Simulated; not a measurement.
**A Ga vacancy and a N vacancy, 4.90 Å apart on the ideal sites in zincblende GaN, 62 atoms, charge 0**

All numbers come from an electronic-structure code (PAW, plane waves, no spin–orbit coupling) at the single k point (¼, ¼, ¼) without its symmetry partners. The atoms were relaxed with PBEsol in a fixed cell; other functionals are single points on those atoms unless said otherwise. The valence top and gap of the host come from its small cell on a dense mesh, with the band extrema sought between the mesh points, lined up by the mean potential, PBEsol gap 1.70 eV, HSE06 gap 3.00 eV.

Cell: a = 8.996 Å, b = 8.996 Å, c = 8.996 Å, α = 90.00°, β = 90.00°, γ = 90.00°.

Nearest atoms after relaxation, from the placed atom (for vacancies from the middle of the vacant sites): N at 0.88 Å, Ga at 0.90 Å, Ga at 2.44 Å, Ga at 2.45 Å, N at 2.49 Å, N at 2.49 Å, Ga at 3.32 Å, N at 3.33 Å.

Chemical potentials μ are those of reference phases of the elements at zero temperature by the same functional (the usual solids, diamond for C, grey Sn, and the molecules H2, N2, O2, F2, Cl2, Br2 and S8).

| functional | E(defect) − E(host) − Σ nμ + q·E_VBM (eV) | monopole (eV) | alignment (eV) | formation energy at E_F = VBM (eV) | moment (μB) | wall time, shared host |
| --- | --- | --- | --- | --- | --- | --- |
| PBEsol | 9.20 | 0.00 | 0.00 | 9.20 | 0 (no spin) | 12 s on NVIDIA GB300 (relaxation) |
| HSE06 | 9.61 | 0.00 | 0.00 | 9.61 | 0 (no spin) | 22 s on NVIDIA GB300 |

HSE06 one-electron levels near the gap (the ten most localised at most), from the host's valence top:

```
level (eV)  spin  filling  atoms sharing it  element of the atom with most weight
      0.36  both     2.00               6.6                                     N
      0.58  both     2.00               7.0                                     N
      0.87  both     2.00               4.3                                     N
      2.16  both     0.00              11.9                                    Ga
```

All elements are taken at their own reference at once; growth conditions shift these energies, within the limits that competing phases set.

One k point and a cell of this size can leave errors of several tenths of an eV in such numbers.

The levels fit a compensated donor-acceptor pair. The nitrogen dangling bonds around the Ga vacancy lie deeper than the gallium ones around the N vacancy, so electrons pass from the latter to the former. This leaves three filled N-derived levels at 0.36 to 0.87 eV and an empty Ga-derived one at 2.16 eV, in the upper part of the HSE06 gap. The pair is thus neutral as a whole but probably strongly ionic within.

The N and Ga atoms nearest the midpoint, at 0.88 and 0.90 Å, must be closer together than in a normal Ga–N bond. This suggests that each has drawn back from a vacancy and strengthened its bond to the other.

Because one atom of each element is missing, equilibrium with GaN lowers the formation energy by the full formation enthalpy of the host, equally under Ga-rich and N-rich conditions. Whether the vacancies attract each other remains open without the isolated vacancies or other separations for comparison.
